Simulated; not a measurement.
## BaO (CsCl-type structure): what the numbers say

Level of theory: DFT, PBEsol, scalar-relativistic, no spin polarisation; plane waves to 420 eV with PAW datasets, 10×10×10 k-mesh, Gaussian smearing of 0.05 eV. The datasets are the program's generated set soft_2.

This is a trial structure: the heavier alkaline earths' oxides and chalcogenides take the rock-salt structure.

The relaxed structure (symmetry read at 0.01 Å). It takes space group Pm-3m (No. 221, cubic). The conventional cell has a = 3.276 Å, b = 3.276 Å, c = 3.276 Å, α = 90.00°, β = 90.00°, γ = 90.00°. Around Ba (site symmetry m-3m) lie 8 O at 2.84 Å. Around O (site symmetry m-3m) lie 8 Ba at 2.84 Å. (Shells end 15 % past the nearest neighbour.)

**Question.** Should it be a metal or an insulator?

**Answer.** Formal charges Ba²⁺, O²⁻ balance and leave closed shells on every ion, so a band insulator is expected, and the gap is 1.75 eV.

**Question.** What fixes the bond lengths?

**Answer.** Shannon's ionic radii give a check on the bond lengths: Ba²⁺ with 8 neighbours 1.42 Å + O²⁻ 1.42 Å = 2.84 Å against a computed mean of 2.84 Å. Sums and bonds agree within 3 %, so ion sizes set the bond lengths.

**Question.** How stiff is it, in energy terms?

**Answer.** B0·V0 = 88.4 GPa × 17.57 Å³ = 9.70 eV/atom sets the scale: near the minimum ΔE ≈ ½ B0 V0 x², with x = V/V0 − 1, and a pressure of 0.9 GPa squeezes the volume by about 1 %. At the ends of the curve: x = −4.0 % predicts 7.8 meV/atom and the run gives 8.4; x = +4.0 % predicts 7.8 meV/atom and the run gives 7.2. The lopsidedness is anharmonic: atoms resist being pushed together more than being pulled apart.

All results together:

- Volume: 17.57 Å³/atom
- Band gap: 1.75 eV
- Smallest direct gap: 1.75 eV
- Formation energy from the elements (0 K, uncorrected): -2.34 eV/atom
- Bulk modulus (Birch–Murnaghan): 88 GPa
- Pressure derivative B0′: 4.8
- Shear modulus (Hill): 25 GPa
- Young's modulus: 68 GPa
- Poisson's ratio: 0.37
- Elastically stable: barely (least eigenvalue 0.9 GPa), so the shear moduli are uncertain

Kohn–Sham gaps of semilocal functionals lie under measured ones, often by a third or more. For elements this heavy, spin–orbit coupling would shift levels and gaps; it isn't included here.

Wall time of the runs with 2 atoms in the input, where recorded: PBEsol single point (5 runs), 0.92 to 2.9 s each; PBEsol elastic-constant run, 8.3 s. They ran on 4 threads (processor not recorded). The times give a sense of scale, and aren't a controlled comparison. The program was a development build.
